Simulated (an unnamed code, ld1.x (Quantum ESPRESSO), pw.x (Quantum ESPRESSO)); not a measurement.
Equation-of-state test of one TM potential (zirconium (Zr))

| Item | Value |
| --- | --- |
| Element | Zr |
| Generator | ld1.x (Quantum ESPRESSO) 7.5 |
| Type | norm-conserving Troullier–Martins (Kleinman–Bylander form) |
| Functional | PBE |
| Relativity | scalar-relativistic |
| Frozen core | [Kr] |
| Valence charge | 4 |
| Reference configuration | 4d2 5s2 5p0 |
| Partial waves | 5s (bound): rc 2.30 bohr; 5p (bound, empty): rc 3.35 bohr; 4d (bound): rc 2.20 bohr |
| Local potential | the d channel |
| Core correction | Bessel-smoothed model core, default radius (core density twice the valence density) |

Atomic tests: cutoffs needed: 30 Ry and 35 Ry (the cutoffs (Ry, on a coarse ladder) from which the occupation-weighted sum of valence levels, in a spherical-Bessel basis at the reference potential, stays within 10 and 1 mRy of its value at 400 Ry); ghost test: ghost states, extra bound levels that the all-electron valence spectrum of the same l lacks: s at -39.2 eV, p at -12.9 eV; a true bound ghost makes a file unfit for plane-wave use (spherical-Bessel basis up to 400 Ry, 20 bohr box); configuration tests: 1 of 7 tests not solved or not reliable.

Crystal test: bcc Zr in pw.x 7.5, no spin, 13³ k-points, Fermi–Dirac smearing 0.01 Ry, cutoffs 50/200 Ry. The reference is all-electron LAPW (unnamed code) with the same functional, mesh and smearing; V0 and B0 come from Birch–Murnaghan fits to the pressures at five volumes. Errors are pseudo minus all-electron; Δ is the rms difference of the E(V) curves that follow from these fits, minima aligned, over ±6 % about the mean V0. Mesh and smearing are coarse, so the numbers serve the comparison and aren't converged zero-temperature values; the lattice is a test structure that the element need not adopt.

| V (Å³/atom) | P all-electron (GPa) | P pseudo (GPa) |
| --- | --- | --- |
| 21.920 | 4.41 | 45.27 |
| 22.497 | 1.91 | 43.80 |
| 23.074 | -0.34 | 42.30 |
| 23.651 | -2.37 | 40.77 |
| 24.228 | -4.19 | 39.23 |

All-electron: a0 = 3.582 Å (V0 = 22.98 Å³/atom), B0 = 86.4 GPa.

Pseudopotential: mean pressure error (GPa): +42.39. The pressure does not cross zero within the volumes sampled, so no fit is given. The largest radius (3.35 bohr) exceeds half the bond length (2.93 bohr), so the spheres overlap, which is one possible source of error among others. This is a poor potential for the solid. Note: ghost states, extra bound levels that the all-electron valence spectrum of the same l lacks: s at -39.2 eV, p at -12.9 eV. A true bound ghost makes a file unfit for plane-wave use. Atomic configuration tests: 1 of 7 tests not solved or not reliable.

**Question.** At the middle volume, how do free energy and pressure move when the wave cutoff is lowered (ecutrho kept at four times it)?

**Answer.**

| cutoff (Ry) | shift of F (meV/atom) | shift of P (GPa) |
| --- | --- | --- |
| 22 | +102.7 | -0.57 |
| 30 | +28.5 | -0.60 |
| 40 | +8.2 | +0.20 |

The run at the middle volume (84 k-points, 14 iterations) took about 13 s on one core of a shared host (Neoverse-V2, 32 threads, 247 GiB, load 27).
